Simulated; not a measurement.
**Run, BeSe**

Input file of the program:

```yaml
crystal:
  lattice:
    - [0.0, 2.561926, 2.561926]
    - [2.561926, 0.0, 2.561926]
    - [2.561926, 2.561926, 0.0]
  atoms:
    - { symbol: Be, position: [0.0, 0.0, 0.0] }
    - { symbol: Se, position: [0.25, 0.25, 0.25] }
  symmetry: { tolerance: 0.0003 }
kpoints:
  mp_grid: { grid: [9, 9, 9], shift: [0, 0, 0] }
  band_path:
    path:
      - [0.0, 0.0, 0.0]
      - [-0.5, -0.5, 0.0]
      - [-0.375, -0.375, 0.25]
      - [-0.375, 0.0, 0.375]
      - [0.0, 0.0, 0.0]
      - [0.0, 0.0, 0.5]
      - [-0.5, -0.25, 0.25]
      - [-0.5, -0.5, 0.0]
    npoints: 8
magnetization:
  spin_polarized: false
scf:
  occupations: { method: fermi_dirac }
  lower_state_search: "off"
  max_iter: 200
hamiltonian:
  pseudopotentials: { kind: paw }
  xc: r2scan
basis:
  ecutwfc: 500
  fft_grid_basis: typed
output:
  forces: true
  stress: true
  eigenvalues: true
  bader: true
  populations: true
  elf: true
  write_potential: true
  volumetric_format: npy
  dos:
    e_range: [-12, 8]
    de: 0.05
    projected: { site_lists: { Be: [Be], Se: [Se] } }
checkpoint:
  read: saved_state
```

The run starts from an earlier solution of this cell. 

Parts of the output:

```
Pseudopotentials: kind: paw
Pseudopotential: Be, paw, valence charge 2, recommended cutoff 500 eV (meta_gga), Be.paw
Pseudopotential: Se, paw, valence charge 16, recommended cutoff 500 eV (meta_gga), Se.paw
Functional definition: r2SCAN
  exchange = r2scan_x(k0 = k0, k1 = k1, a1 = a1)
  correlation = r2scan_c
Crystal: 2 atoms, lattice volume = 33.630 Å³
Basis set: ecut = 500 eV, 869 PW (Γ), exchange–correlation on 108×108×108 points (64 copies of the dense FFT grid, shifted against one another)
Bands: 13, of which v1, the nominal top of the filled ones, is band 9 counted from 1 (8 counted from 0)
Symmetry: 24 space group operations
Space group: F-43m (ITA 216), of the structure as read, at distance tolerance 9.7e-4 Å
k-points: 35 of 729 (time reversal used)
Initial density: read from a saved state, or passed on in memory by an earlier SCF of this step, an earlier step, the calling program or the single point that the run made first
Functional: x = r2scan, c = r2scan; τ floored in thin density (d = 2e-4 eV/Å³)
Free energy (F): -5573.3363 eV
Harris-Foulkes:  -5573.3363 eV  (|F-HF|=1.16e-7)
Internal energy: -5573.3363 eV  (E = F + TS)
E sigma→0 (E₀):  -5573.3363 eV
Fermi energy:    8.4795 eV
--- Per-component energies (eV) ---
  E_band       = -393.9849
  E_kinetic    = 139.9382
  E_local      = -2512.5017  (includes V_loc(G=0)·N_el)
  E_nonlocal   = -591.9241
  E_hartree    = 1243.2503
  E_xc         = -117.8504
  E_vxc        = -128.7621  (∫ρ·V_xc dr)
  E_paw        = -1985.3147  (= ΣΔE_a)
  E_vpaw       = 206.7517  (= ΣTr[D̂ρ^β])
  E_aug_tail   = -0.0002  (compensation charges beyond the density's cutoff)
  E_vtau       = 6.0203  (kinetic-family band-sum trace: ∫τ·v_τ [+ j·A + Jᵃ·Aᵃ] dr)
  E_ewald      = -1747.1569
  E_core_change = -1.7768  (= ΣΔE_core)
  E_smearing   =  0.0000  (= −TS)
--- Stress (GPa, compression-positive) ---
        1.8536       0.0000       0.0000
        0.0000       1.8536       0.0000
        0.0000       0.0000       1.8536
  P = ⅓ Tr σ = 1.8536 GPa (18.536 kbar)
--- Bader charges: 2 sites ---
  site symbol  charge [e]  shift [e]
     0     Be      1.6359     0.0001
     1     Se     -1.6359     0.0001
```

Origin: a known structure type with other elements, at an estimated volume, so it need not be a known compound.

Time and hardware: the run behind this (2 atoms in its input) took 17 s on one thread (processor not recorded). The program was a development build.
